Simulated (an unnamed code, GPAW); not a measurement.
## Si(111) with SiH2F on 25 % of the top atoms and H on the rest: bands and core levels

Aim: core-level components, unfolded bands and work function of Si(111) with SiH2F on 25 % of the top atoms and H on the rest.

Main program and level: the unnamed code and GPAW 26.7.0; DFT, PBE, plane-wave PAW, default files, scalar-relativistic, in the first sound run; inputs show where later runs differ.

### Step 1. The structure

The cell holds 35 atoms: 1 F, 9 H and 25 Si. Its edges and angles: a = 7.679 Å, b = 7.679 Å, c = 25.218 Å, α = 90.0°, β = 90.0°, γ = 60.0°. It derives from Si. How the cell was made: terminated face; group: SiH2F; share of top atoms: 0.25; rest: H; oxygen in back bonds: 0; lower face: H. Regions: ad, 7 atoms (1 Si, 1 F and 5 H); L1, 4 atoms (4 Si); L2, 4 atoms (4 Si); L3, 4 atoms (4 Si); mid, 4 atoms (4 Si); rest, 12 atoms (8 Si and 4 H). Vacuum lies along c.

### Step 2. Relaxation

The cut or typed positions aren't at rest, and spectra shift with geometry, so the relaxation comes first. 12 atoms are held to stand for the bulk. A dipole correction cancels the field between unlike faces.

The input, input.yaml:

```yaml
crystal:
  lattice:
    - [7.6791796437, 0.0, 0.0]
    - [3.8395898218, 6.6503646517, 0.0]
    - [0.0, 0.0, 25.2181769138]
  atoms:
    - { symbol: F, position: [4.4819e-05, 0.196456907, 0.722422441] }
    - { symbol: H, position: [0.817008284, 4.0703e-05, 0.720965555] }
    - { symbol: H, position: [0.18295153, 0.817008802, 0.720965555] }
    - { symbol: Si, position: [0.0, 0.0, 0.701231377] }
    - { symbol: H, position: [0.5, 0.0, 0.669508227] }
    - { symbol: H, position: [0.0, 0.5, 0.669508227] }
    - { symbol: H, position: [0.5, 0.5, 0.669508227] }
    - { symbol: Si, position: [0.0, 0.0, 0.615182333] }
    - { symbol: Si, position: [0.5, 0.0, 0.615182333] }
    - { symbol: Si, position: [0.0, 0.5, 0.615182333] }
    - { symbol: Si, position: [0.5, 0.5, 0.615182333] }
    - { symbol: Si, position: [0.833333333, 0.333333333, 0.584103441] }
    - { symbol: Si, position: [0.333333333, 0.333333333, 0.584103441] }
    - { symbol: Si, position: [0.833333333, 0.833333333, 0.584103441] }
    - { symbol: Si, position: [0.333333333, 0.833333333, 0.584103441] }
    - { symbol: Si, position: [0.833333333, 0.333333333, 0.490866766] }
    - { symbol: Si, position: [0.333333333, 0.333333333, 0.490866766] }
    - { symbol: Si, position: [0.833333333, 0.833333333, 0.490866766] }
    - { symbol: Si, position: [0.333333333, 0.833333333, 0.490866766] }
    - { symbol: Si, position: [0.166666667, 0.166666667, 0.459787874] }
    - { symbol: Si, position: [0.666666667, 0.166666667, 0.459787874] }
    - { symbol: Si, position: [0.166666667, 0.666666667, 0.459787874] }
    - { symbol: Si, position: [0.666666667, 0.666666667, 0.459787874] }
    - { symbol: Si, position: [0.166666667, 0.166666667, 0.366551199] }
    - { symbol: Si, position: [0.666666667, 0.166666667, 0.366551199] }
    - { symbol: Si, position: [0.166666667, 0.666666667, 0.366551199] }
    - { symbol: Si, position: [0.666666667, 0.666666667, 0.366551199] }
    - { symbol: Si, position: [0.0, 0.0, 0.335472307] }
    - { symbol: Si, position: [0.5, 0.0, 0.335472307] }
    - { symbol: Si, position: [0.0, 0.5, 0.335472307] }
    - { symbol: Si, position: [0.5, 0.5, 0.335472307] }
    - { symbol: H, position: [0.0, 0.0, 0.277577559] }
    - { symbol: H, position: [0.5, 0.0, 0.277577559] }
    - { symbol: H, position: [0.0, 0.5, 0.277577559] }
    - { symbol: H, position: [0.5, 0.5, 0.277577559] }
kpoints:
  mp_grid: { grid: [3, 3, 1] }
scf:
  occupations: { method: fermi_dirac, width: 0.02 }
  n_extra_bands: 25
hamiltonian:
  xc: pbe
  pseudopotentials: { kind: paw }
output:
  forces: true
  write_potential: true
  volumetric_format: []
efield:
  axis: 3
  dipole_correction: true
relax:
  f_tol: 0.03
  max_steps: 70
  constraints: [{ sites: [23, 24, 25, 26, 27, 28, 29, 30, 31, 32, 33, 34] }]
```

Command:

```sh
$ dft run input.yaml --threads 8 --pin off --max-ram 24576MiB --backend cpu --events-out ev --progress --plain --runs-dir out
```

Numbers of over 12 decimals in the logs are rounded to 6 here.

The program printed:

```text
scf.n_extra_bands = 25 over 58 filled bands (N_el = 116.0): the run solves 83 bands
Engine: dft, aarch64-unknown-linux-gnu
Pseudopotentials: kind: paw
Pseudopotential: F, paw, valence charge 7, recommended cutoff 420 eV (normal), F.paw
Pseudopotential: H, paw, valence charge 1, recommended cutoff 420 eV (normal), H.paw
Pseudopotential: Si, paw, valence charge 4, recommended cutoff 420 eV (normal), Si.paw
Functional definition: PBE
  parameter kappa = 0.804
  parameter beta = 0.066725
  exchange = pbe_x(kappa = kappa, mu = beta*pi^2/3)
  correlation = pbe_c(beta = beta)
Crystal: 35 atoms, lattice volume = 1287.876 Å³
Basis set: ecut = 420 eV, 25063 PW (Γ), exchange–correlation on 108×108×360 points (8 copies of the dense FFT grid, shifted against one another)
Bands: 83, of which v1, the nominal top of the filled ones, is band 58 counted from 1 (57 counted from 0)
Symmetry: 1 space group operations
Space group: P1 (ITA 1), of the structure as read, at distance tolerance 1.1e-4 Å
k-points: 5 of 9 (time reversal used)
Non-local potential: F, projectors of the file, l = 0: 2, l = 1: 2, l = 2: 1
Non-local potential: H, projectors of the file, l = 0: 2, l = 1: 1
Non-local potential: Si, projectors of the file, l = 0: 2, l = 1: 2, l = 2: 2
PAW form: soft (Blöchl's): semilocal exchange-correlation on the pseudo side does not see the compensation charge
PAW one-centre angular grid: F, 110 points (default); XC on 64 Gauss nodes
PAW one-centre angular grid: H, 110 points (default); XC on 64 Gauss nodes
PAW one-centre angular grid: Si, 110 points (default); XC on 64 Gauss nodes
Initial density: superposition of atomic densities (neutral atoms: chi_scale 0, normalization atom), corrected by the library's trained network
Initial wavefunctions: pseudopotential atomic-orbital guess
Functional: x = pbe(κ = 0.804, μ = 0.219515), c = pbe(β = 0.066725)
SCF iter   1: F=—  HF=-16845.672953 eV  |F-HF|=—  |Δ(HF+E_count)|=         —  Δρ=2.07e-3  dr2=4.68e-1  ethr=1.77e-3  p=-0.111 e·Å  D=-1.56e-2 V/Å  ΔV_dip=0.39 eV  dr2_dipole=1.02e-2  V_vac-E_F(+/−)=4.15/3.75 eV  ⟨swp⟩=8.4  Hψ=2324  notcnv=0  defer=27
efield: sawtooth ramp at fractional position 0.9500 (placed from the atoms, in the widest stretch of the axis that holds none; the zero of the levels goes with the place), width 0.1000; the density the first Hamiltonian is built on has a dipole p = -0.111 e·Å; the dipole correction subtracts the counter field D = -1.56e-2 V/Å, which shifts the + side's vacuum level by +0.39 eV against the − side's; the planar-averaged density in the ramp window peaks in size at 2.9e-5 e/Å³
preconditioner: auto → Resta (q_TF=auto, 1.827 Å⁻¹)  ε∞=2.9  [insulator: Δε(μ)=1.131 eV  Ē_g=8.107 eV  σ=0.020 eV  W_gap=1.00  n_scr=134 (ndim 8)  ℏωp=11.0 eV  f_vac=0.505  D(μ)=0.00/eV (n_scr^D=0)  ε∞_Penn≈2.9  vacuum switching on, ρ_ref=4.8e-3 e/Å³]
SCF iter   2: F=—  HF=-16845.607123 eV  |F-HF|=—  |Δ(HF+E_count)|=   6.58e-2  Δρ=8.58e-4  dr2=3.66e-2  ethr=4.04e-4  p=-0.041 e·Å  D=-5.77e-3 V/Å  ΔV_dip=0.15 eV  dr2_dipole=3.06e-3  V_vac-E_F(+/−)=4.35/4.20 eV  ⟨swp⟩=3.8  Hψ=597  notcnv=0  defer=94
SCF iter   3: F=—  HF=-16845.604156 eV  |F-HF|=—  |Δ(HF+E_count)|=   2.97e-3  Δρ=4.07e-4  dr2=3.69e-3  ethr=3.16e-5  p=-0.070 e·Å  D=-9.77e-3 V/Å  ΔV_dip=0.25 eV  dr2_dipole=6.63e-4  V_vac-E_F(+/−)=4.36/4.11 eV  ⟨swp⟩=3.0  Hψ=507  notcnv=0  defer=94
SCF iter   4: F=—  HF=-16845.605289 eV  |F-HF|=—  |Δ(HF+E_count)|=   1.13e-3  Δρ=2.16e-4  dr2=1.88e-3  ethr=3.18e-6  p=-0.049 e·Å  D=-6.87e-3 V/Å  ΔV_dip=0.17 eV  dr2_dipole=4.04e-4  V_vac-E_F(+/−)=4.33/4.16 eV  ⟨swp⟩=2.0  Hψ=677  notcnv=0  defer=94
SCF iter   5: F=—  HF=-16845.605590 eV  |F-HF|=—  |Δ(HF+E_count)|=   3.01e-4  Δρ=5.52e-5  dr2=6.00e-5  ethr=1.62e-6  p=-0.055 e·Å  D=-7.76e-3 V/Å  ΔV_dip=0.20 eV  dr2_dipole=5.66e-6  V_vac-E_F(+/−)=4.36/4.16 eV  ⟨swp⟩=2.2  Hψ=490  notcnv=0  defer=94
SCF iter   6: F=-16845.605623 eV  HF=-16845.605621 eV  |F-HF|=2.20e-6  |Δ(HF+E_count)|=   3.06e-5  Δρ=2.55e-5  dr2=8.94e-6  ethr=1.94e-8  p=-0.054 e·Å  D=-7.53e-3 V/Å  ΔV_dip=0.19 eV  dr2_dipole=1.64e-7  V_vac-E_F(+/−)=4.36/4.17 eV  ⟨swp⟩=12.0  Hψ=3946  notcnv=0
SCF 1 converged in 6 iterations: F = -16845.605623 eV  dr2 = 8.94e-6
  greatest PAW one-centre occupation: 0.932 electrons in one spin orbital (limit 2), on the F atom at site 0 (counted from 0), in its partial waves of l = 0
relax step   1: F+E_penalty+E_count = -16845.60562276 eV  Δ(F+E_penalty+E_count) = +0.000e0 eV  max|allowed force component| = 2.886e0 eV/Å  Δτ_max = 0.0000 Å  (6 SCF iters, dr2 threshold 2.25e-5 eV, accepted)
Initial density: handed on by an earlier stage of this run
Initial wavefunctions: those handed on with the density
iter 1 solved again at ethr=2.82e-4 eV; its pass at ethr=3.10e-3 eV (dr2=3.27e-1 eV) is discarded
SCF iter   1: F=—  HF=-16846.330883 eV  |F-HF|=—  |Δ(HF+E_count)|=         —  Δρ=6.10e-3  dr2=3.38e-1  ethr=2.82e-4  p=-0.054 e·Å  D=-7.53e-3 V/Å  ΔV_dip=0.19 eV  dr2_dipole=6.90e-4  V_vac-E_F(+/−)=4.34/4.15 eV  ⟨swp⟩=1.2  Hψ=1664  notcnv=0  defer=78
efield: sawtooth ramp at fractional position 0.9500 (handed on by an earlier solve), width 0.1000; the density the first Hamiltonian is built on has a dipole p = -0.054 e·Å; the dipole correction subtracts the counter field D = -7.53e-3 V/Å, which shifts the + side's vacuum level by +0.19 eV against the − side's; the planar-averaged density in the ramp window peaks in size at 1.7e-6 e/Å³
preconditioner: auto → Resta (q_TF=auto, 1.827 Å⁻¹)  ε∞=2.9  [insulator: Δε(μ)=1.103 eV  Ē_g=8.061 eV  σ=0.020 eV  W_gap=1.00  n_scr=134 (ndim 8)  ℏωp=11.0 eV  f_vac=0.497  D(μ)=0.00/eV (n_scr^D=0)  ε∞_Penn≈2.9  vacuum switching on, ρ_ref=4.7e-3 e/Å³]
SCF iter   2: F=—  HF=-16846.260281 eV  |F-HF|=—  |Δ(HF+E_count)|=   7.06e-2  Δρ=2.88e-3  dr2=5.96e-2  ethr=2.82e-4  p=-0.085 e·Å  D=-1.20e-2 V/Å  ΔV_dip=0.30 eV  dr2_dipole=1.97e-3  V_vac-E_F(+/−)=4.46/4.16 eV  ⟨swp⟩=2.4  Hψ=585  notcnv=0  defer=78
SCF iter   3: F=—  HF=-16846.254996 eV  |F-HF|=—  |Δ(HF+E_count)|=   5.28e-3  Δρ=7.74e-4  dr2=1.66e-2  ethr=5.14e-5  p=-0.145 e·Å  D=-2.04e-2 V/Å  ΔV_dip=0.52 eV  dr2_dipole=6.07e-3  V_vac-E_F(+/−)=4.64/4.12 eV  ⟨swp⟩=3.0  Hψ=799  notcnv=0  defer=80
SCF iter   4: F=—  HF=-16846.252374 eV  |F-HF|=—  |Δ(HF+E_count)|=   2.62e-3  Δρ=2.53e-4  dr2=1.54e-3  ethr=1.43e-5  p=-0.107 e·Å  D=-1.50e-2 V/Å  ΔV_dip=0.38 eV  dr2_dipole=2.99e-4  V_vac-E_F(+/−)=4.55/4.17 eV  ⟨swp⟩=2.8  Hψ=736  notcnv=0  defer=80
[...]
SCF iter   2: F=—  HF=-16846.397626 eV  |F-HF|=—  |Δ(HF+E_count)|=   9.21e-5  Δρ=2.79e-6  dr2=1.10e-7  ethr=4.85e-10  p=-0.103 e·Å  D=-1.45e-2 V/Å  ΔV_dip=0.36 eV  dr2_dipole=1.81e-8  V_vac-E_F(+/−)=4.49/4.13 eV  ⟨swp⟩=2.0  Hψ=613  notcnv=0  defer=92
SCF iter   3: F=-16846.397626 eV  HF=-16846.397626 eV  |F-HF|=9.12e-9  |Δ(HF+E_count)|=  2.95e-10  Δρ=1.23e-6  dr2=2.03e-8  ethr=8.62e-11  p=-0.103 e·Å  D=-1.45e-2 V/Å  ΔV_dip=0.37 eV  dr2_dipole=3.54e-9  V_vac-E_F(+/−)=4.50/4.13 eV  ⟨swp⟩=9.0  Hψ=2638  notcnv=0
SCF 15 converged in 3 iterations: F = -16846.397626 eV  dr2 = 2.03e-8
relax step  15: F+E_penalty+E_count = -16846.39762581 eV  Δ(F+E_penalty+E_count) = -3.641e-7 eV  max|allowed force component| = 1.783e-2 eV/Å  Δτ_max = 0.0000 Å  (3 SCF iters, accepted)
NSCF: frozen V_eff on 5 k-points
the band table was solved once a step of the walk had ended and its energy, with any forces and stress, was formed, with the checks that follow a solve (2871 applications of the Hamiltonian). They found nothing against the state; the energy, forces and stress were not computed again (output.eigenvalues in the input reference)
WARN: The output density's exchange-correlation potential varies sharply where the density is thin. Do not read a vacuum level from v_tot or v_xc, or from such a field of the output density. On a cell that repeats whose density bears no net charge and no dipole along the vacuum's axis use v_es (v_loc + v_h of the components); under efield.dipole_correction with no amplitude use v_es + v_field, which holds any externa [...]
SCF converged after 3 iterations
Free energy (F): -16846.397626 eV
Harris-Foulkes:  -16846.397626 eV  (|F-HF|=9.12e-9)
Internal energy: -16846.397626 eV  (E = F + TS)
E sigma→0 (E₀):  -16846.397626 eV
Fermi energy:    0.148707 eV
Dipole field:    D = -0.014446 V/Å  (p = -0.102819 e·Å, saw-weighted, corrected)
Work function:   Φ+ = 4.4947 eV   Φ− = 4.1303 eV
Levels:          The Fermi level and band energies are counted from a zero that moves with the ramp; work functions are not
--- Per-component energies (eV) ---
  E_band       = -664.288100
  E_kinetic    = 1337.739800
  E_local      = -31011.488393  (includes V_loc(G=0)·N_el)
  E_nonlocal   = 736.858925
  E_hartree    = 14889.311344
  E_xc         = -1537.461428
  E_vxc        = -1370.831475  (∫ρ·V_xc dr)
  E_paw        = -13026.391219  (= ΣΔE_a)
  E_vpaw       = -135.282175  (= ΣTr[D̂ρ^β])
  E_aug_tail   = -0.009015  (compensation charges beyond the density's cutoff)
  E_efield     = 0.000743  (sawtooth field / dipole correction)
  E_vefield    = 0.102908  (∫n·V_field dr)
  E_ewald      = 11765.041618
  E_smearing   = -0.000000  (= −TS)
  E_closure    = -0.000000  (closes the sum)
  Σ components = -16846.397626   (vs F -16846.397626, Δ=0.00e0)
--- Forces (eV/Å), atoms counted from 1 ---
  atom   1  F     -0.01231964    -0.00741441    -0.00176979
  atom   2  H      0.00782823    -0.00099145    -0.00088645
  atom   3  H      0.00075145     0.01782500    -0.00693601
  atom   4  Si     0.00936626    -0.00273403     0.01598932
  atom   5  H      0.00156815     0.00175975    -0.00099457
  atom   6  H      0.00208457    -0.00012993    -0.00215120
  atom   7  H     -0.00451994    -0.00072106    -0.00163399
  atom   8  Si    -0.00601546    -0.00628638    -0.00415015
  atom   9  Si    -0.00081261    -0.00414171     0.00068704
  atom  10  Si    -0.00235213     0.00304945     0.00154173
  atom  11  Si     0.00558768     0.00023795     0.00151434
  atom  12  Si    -0.00015741     0.00167354    -0.00446816
  atom  13  Si     0.00030572     0.00082239     0.00587450
  atom  14  Si    -0.00217141    -0.00160463    -0.00028984
  atom  15  Si     0.00229122    -0.00067265    -0.00168396
  atom  16  Si     0.00001548    -0.00103811     0.00105843
  atom  17  Si     0.00048847     0.00009640    -0.00005150
  atom  18  Si     0.00099907     0.00059771     0.00002131
  atom  19  Si    -0.00087083    -0.00029656     0.00015138
  atom  20  Si    -0.00079348     0.00027293    -0.00052300
  atom  21  Si     0.00077277    -0.00041351    -0.00016568
  atom  22  Si     0.00036504     0.00113780    -0.00010252
  atom  23  Si    -0.00032908    -0.00036409    -0.00227906
  atom  24  Si    -0.00049477     0.00022437    -0.07277337
  atom  25  Si    -0.00153229     0.00278147    -0.07583534
  atom  26  Si     0.00084406    -0.00259609    -0.07659047
  atom  27  Si    -0.00084676    -0.00094915    -0.06492433
  atom  28  Si     0.00035444     0.00010799     0.85169670
  atom  29  Si     0.00041722     0.00187577     0.85090509
  atom  30  Si     0.00187937    -0.00051886     0.85033070
  atom  31  Si    -0.00209943    -0.00132800     0.84851103
  atom  32  H     -0.00040863    -0.00017650    -0.77709143
  atom  33  H     -0.00026603    -0.00032504    -0.77756338
  atom  34  H     -0.00044195    -0.00009414    -0.77762365
  atom  35  H      0.00045376     0.00038267    -0.77788051
  max |Σ_I F_I| component: 8.68e-5 eV/Å
--- Band table (eV; the first three rows and the last of 5) ---
  k-point 0: bands = [... 54 lower, -0.8616, -0.8588, -0.4149, -0.4133, 0.7158, 0.7175, 0.7275, 1.1558, ... 21 higher]
  k-point 1: bands = [... 54 lower, -1.5325, -1.4538, -1.3604, -0.8146, 0.8601, 1.4650, 1.4982, 1.5690, ... 21 higher]
  k-point 2: bands = [... 54 lower, -1.5326, -1.4539, -1.3605, -0.8147, 0.8604, 1.4636, 1.4979, 1.5688, ... 21 higher]
  k-point 4: bands = [... 54 lower, -2.3333, -1.5884, -1.5657, -1.4457, 1.9183, 2.0147, 2.0615, 2.1970, ... 21 higher]
--- Relaxed structure (15 steps of the walk, 14 accepted, 0 SCFs on fresh bases) ---
  F+E_penalty+E_count = -16846.39762581 eV   max|allowed force component| = 1.783e-2 eV/Å
  atoms:
    - { symbol: F, position: [0.105385, 0.110344, 0.734131] }
    - { symbol: H, position: [0.784351, 0.097827, 0.731289] }
    - { symbol: H, position: [0.105068, 0.783043, 0.731183] }
    - { symbol: Si, position: [-0.00521078, -0.00632996, 0.710505] }
    - { symbol: H, position: [0.500330, -0.00102045, 0.675809] }
    - { symbol: H, position: [-0.00109289, 0.500690, 0.675828] }
    - { symbol: H, position: [0.500244, 0.500054, 0.675817] }
    - { symbol: Si, position: [-0.00011586, -2.100745880181409e-5, 0.617046] }
    - { symbol: Si, position: [0.499948, -0.000233991, 0.616211] }
    - { symbol: Si, position: [-0.000324486, 0.500039, 0.616229] }
    - { symbol: Si, position: [0.499641, 0.499858, 0.616178] }
    - { symbol: Si, position: [0.833138, 0.333142, 0.585624] }
    - { symbol: Si, position: [0.333018, 0.333116, 0.585637] }
    - { symbol: Si, position: [0.833271, 0.833332, 0.585440] }
    - { symbol: Si, position: [0.332987, 0.833309, 0.585582] }
    - { symbol: Si, position: [0.833359, 0.333198, 0.491911] }
    - { symbol: Si, position: [0.333246, 0.333291, 0.491940] }
    - { symbol: Si, position: [0.833401, 0.833463, 0.491788] }
    - { symbol: Si, position: [0.333183, 0.833362, 0.491887] }
    - { symbol: Si, position: [0.166645, 0.166657, 0.460181] }
    - { symbol: Si, position: [0.666504, 0.166805, 0.460163] }
    - { symbol: Si, position: [0.166745, 0.666534, 0.460160] }
    - { symbol: Si, position: [0.666648, 0.666648, 0.460236] }
    - { symbol: Si, position: [0.166666667, 0.166666667, 0.366551] }
    - { symbol: Si, position: [0.666667, 0.166666667, 0.366551] }
    - { symbol: Si, position: [0.166667, 0.666666667, 0.366551] }
    - { symbol: Si, position: [0.666667, 0.666666667, 0.366551] }
    - { symbol: Si, position: [0.0, 0.0, 0.335472307] }
    - { symbol: Si, position: [0.500000, 0.0, 0.335472307] }
    - { symbol: Si, position: [-2.7755575615628914e-17, 0.5, 0.335472307] }
    - { symbol: Si, position: [0.500000, 0.5, 0.335472307] }
    - { symbol: H, position: [0.0, 0.0, 0.277578] }
    - { symbol: H, position: [0.500000, 0.0, 0.277578] }
    - { symbol: H, position: [-2.7755575615628914e-17, 0.5, 0.277578] }
    - { symbol: H, position: [0.500000, 0.5, 0.277578] }
```

Elapsed: 1.7 min, on 8 threads of Arm Neoverse V2, shared host; peak memory 2.7 GiB; 13 min of CPU time.

The steps of the relaxation:

```csv
step,energy less that of the first step (eV),largest force component (eV/Å)
1,0.0000,2.8860
2,-0.6467,1.0870
3,-0.7590,0.2797
4,-0.7817,0.0481
5,-0.7848,0.0308
6,-0.7832,0.2500
7,-0.7872,0.0635
8,-0.7879,0.1502
9,-0.7895,0.0799
10,-0.7908,0.0055
11,-0.7908,0.0054
12,-0.7916,0.0406
13,-0.7918,0.0433
14,-0.7920,0.0178
15,-0.7920,0.0178
```

Relaxation step 6 was tried and not accepted.

The atoms that moved most (Å):

```csv
atom,dx,dy,dz,length
H3,-0.728,-0.226,0.258,0.805
F1,0.478,-0.573,0.295,0.802
H2,0.125,0.650,0.260,0.711
Si4,-0.064,-0.042,0.234,0.246
H6,-0.006,0.005,0.159,0.160
H7,0.002,0.000,0.159,0.159
H5,-0.001,-0.007,0.159,0.159
Si8,-0.001,0.000,0.047,0.047
```

This step gave:

```
free energy                                                         : -16846.3976 eV
Fermi energy                                                        : 0.1487 eV
symmetry operations                                                 : 1
gap on the k-mesh                                                   : 1.129 eV
ionisation potential, upper face                                    : 5.057 eV
upper vacuum level less the lowest empty level (Kohn–Sham affinity) : 3.928 eV
ionisation potential, lower face                                    : 4.692 eV
```

The relaxation ends 23 meV an atom lower, with a largest force component of 0.018 eV/Å on the free atoms.

(Part 1 of 4 ends here.)

[Logs are printed without paths, hosts, clocks, repeated set-up lines and the standing remarks that a program may print on its own settings, such as how far it seeks lower states.]

[Hosts, paths, dates, database ids (printed as entryN), source tags and the programs' standing remarks are cut or masked in the printed files.]

[Maps of the electrostatic potential energy from the unnamed code leave out the sawtooth potential of an applied field or a dipole correction, so their vacuum need not be flat; work functions include it.]
